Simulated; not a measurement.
The alloy (Al,Ga)As on the zincblende lattice, x the share of Ga, all cells relaxed with r2SCAN. Simulated, non-magnetic, generated structures, which need not be known phases.

End members: AlAs (x = 0) with 22.88 Å³ an atom and an HSE06 gap of 2.09 eV (Γ → X); GaAs (x = 1) with 22.74 Å³ and 1.36 eV (Γ). An ordered cell: AlGaAs2 (P-4m2, 4 atoms, x = 0.500).

What volume does Vegard's law give at x = 0.500, and how far is the ordered cell from it?
Lengths go as V^(1/3): 2.8389 and 2.8331 Å at the ends, so (1 − x) × 2.8389 + x × 2.8331 = 2.8360 Å and V = 22.81 Å³ an atom. The relaxed cell has 22.83 Å³, +0.1 % from Vegard's value.

The HSE06 gap of that cell is 1.87 eV (Γ → R). What bowing does it imply?
The straight line gives (1 − x) × 2.09 + x × 1.36 = 1.725 eV, so b = (1.725 − 1.87)/(x(1 − x)) = -0.145/0.2500 = -0.58 eV. The ends have their edges at different points, so this b mixes valleys. It belongs to this ordering; a random alloy can bow more or less.

Use that b to estimate the gap at x = 0.250.
E_g ≈ 1.91 − -0.58 × 0.1875 = 2.02 eV. The ordered cell Al3GaAs4 (Pmm2, 8 atoms, x = 0.250) has 2.08 eV, +0.07 eV from the estimate; orderings and meshes differ from cell to cell.

Use that b to estimate the gap at x = 0.667.
E_g ≈ 1.60 − -0.58 × 0.2222 = 1.73 eV. The ordered cell AlGa2As3 (P3m1, 6 atoms, x = 0.667) has 1.65 eV, -0.08 eV from the estimate; orderings and meshes differ from cell to cell.

The runs are scalar-relativistic, without spin-orbit coupling.

The meshes of the hybrids are coarse, so their gaps aren't converged to the digits shown.

Timing: 22 timed runs behind this (inputs of 2 to 8 atoms) needed 0.92 to 80 s of wall time each (median 16 s), on 2 to 4 threads of various AMD EPYC, Arm Neoverse and Intel Xeon processors (where recorded), plus one NVIDIA H100 GPU for one of the runs. Some hosts were shared, so the times are rough. The program was a development build.
